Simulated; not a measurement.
A crystal relaxed with r2SCAN in a PAW code has space group R-3m:H (No. 166) and a = 3.896 Å, c = 17.355 Å.

```csv
atom,site,x,y,z
Cu,3a,0.0000,0.0000,0.0000
Y,3b,0.6667,0.3333,0.8333
Xx,6c,0.3333,0.6667,0.9223
```

The r2SCAN gap is indirect, 1.44 eV (T to F), below the direct gap of 1.78 eV at F. HSE06 gives an indirect gap of 2.28 eV, from T to F; the least direct gap is 2.82 eV at F. With PBE the valence top lies at T and the conduction bottom at F, 1.21 eV higher; the smallest vertical gap, at F, is 1.58 eV. Meshes: r2SCAN 8×8×8, HSE06 6×6×6, PBE 8×8×8.

**Question.** Which element is Xx?
A. Se
B. S
C. Te
D. O

**Answer.** B. Xx is S: CuYS2 as one 4-atom ordering (R-3m) on the rocksalt lattice. Cu has 6 S at 2.62 Å; Y has 6 S at 2.73 Å; S has 3 Cu at 2.62 Å and 3 Y at 2.73 Å.

Note: simulated data, non-magnetic, for a generated structure that need not be the stable one.

Cost: 7 timed runs behind this (inputs of 4 atoms) took 4.9 s to 4.5 min of wall time each (median 29 s), on 2 threads of Arm Neoverse V1. The hosts were shared with other jobs. The program was a development build.
